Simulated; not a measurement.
Structure: AlGa3Sb4, ordered on the zincblende lattice (Amm2) with 8 atoms a cell, at its r2SCAN minimum. It is orthorhombic, Amm2 (No. 38); conventional cell a = 4.349 Å, b = 8.692 Å, c = 12.274 Å, 29.00 Å³ an atom. Al has 4 Sb at 2.66–2.67 Å; Ga has 4 Sb at 2.65–2.66 Å; Ga has 4 Sb at 2.66 Å; Sb has 2 Ga at 2.65 Å and 2 Al at 2.66 Å; Sb has 3 Ga at 2.66 Å and 1 Al at 2.67 Å; Sb has 4 Ga at 2.66 Å.

```
Al Ga Sb
1.0
     4.34876    0.00000    0.00000
     0.00000    4.34603    6.13698
     0.00000   -4.34603    6.13698
Al Ga Sb
1 3 4
Direct
  0.00000 0.00025 0.00025
  0.50000 0.00022 0.49981
  0.50000 0.49981 0.00022
  0.00000 0.49983 0.49983
  0.50000 0.12556 0.12556
  0.00000 0.12525 0.62414
  0.00000 0.62414 0.12525
  0.50000 0.62496 0.62496
```

4 runs of the program on this cell differ in the functional (and in the settings that go with it). Levels are in eV from each run's valence top; v1 is the last filled band, c1 the first empty one.

Run A, mean stress +1.7 GPa (compression positive):
```
point     v4     v3     v2     v1    c1    c2
    Γ  -1.05  -0.01   0.00   0.00  0.17  0.43
    Y  -1.54  -1.53  -1.15  -1.15  1.26  1.45
   C₀  -1.66  -1.54  -1.48  -0.65  1.67  1.80
```

Run B, mean stress 0.0 GPa (compression positive):
```
point     v4     v3     v2     v1    c1    c2
    Γ  -1.14  -0.02  -0.01   0.00  0.92  1.05
    Y  -1.68  -1.66  -1.27  -1.25  1.83  2.01
   C₀  -1.80  -1.69  -1.61  -0.72  2.26  2.40
```

Run C, mean stress -0.1 GPa (compression positive):
```
point     v4     v3     v2     v1    c1    c2
    Γ  -1.17  -0.03  -0.02   0.00  1.54  1.67
    Y  -1.72  -1.70  -1.30  -1.28  2.46  2.65
   C₀  -1.79  -1.73  -1.65  -0.73  2.89  3.04
```

Run D, mean stress 0.0 GPa (compression positive):
```
point     v4     v3     v2     v1    c1    c2
    Γ  -1.11  -0.01  -0.01   0.00  0.56  0.71
    Y  -1.61  -1.60  -1.21  -1.21  1.47  1.67
   C₀  -1.75  -1.62  -1.55  -0.69  1.90  2.04
```

Problem. Match the runs to PBE, r2SCAN, HSE06, PBE0.

Solution. A is PBE, B is HSE06, C is PBE0, D is r2SCAN. In order of the gap: PBE 0.17, r2SCAN 0.56, HSE06 0.92, PBE0 1.54 eV.

Spin-unpolarised throughout. Whether this structure exists isn't addressed.

Spin-orbit coupling is left out, which matters wherever the heavy atoms make up the band edges.

The stress of a hybrid is loosely converged in these runs.

The meshes of the hybrids are coarse, so their gaps aren't converged to the digits shown.

Wall time of the runs with 8 atoms in the input: PBE band structure, 8.8 s; r2SCAN single point, 9.4 s; PBE relaxation, 15 s; r2SCAN relaxation, 32 s; PBE0 single point, 72 s; HSE06 single point, 75 s. They ran on 4 threads of AMD EPYC 9B45 (Zen 5). Launch command: `dft run input.yaml --threads 4 --pin off --max-ram 6451MiB --backend cpu --events-out ev --progress --plain --runs-dir out`. This isn't a like-for-like benchmark. The hosts were shared with other jobs. The program was a development build.
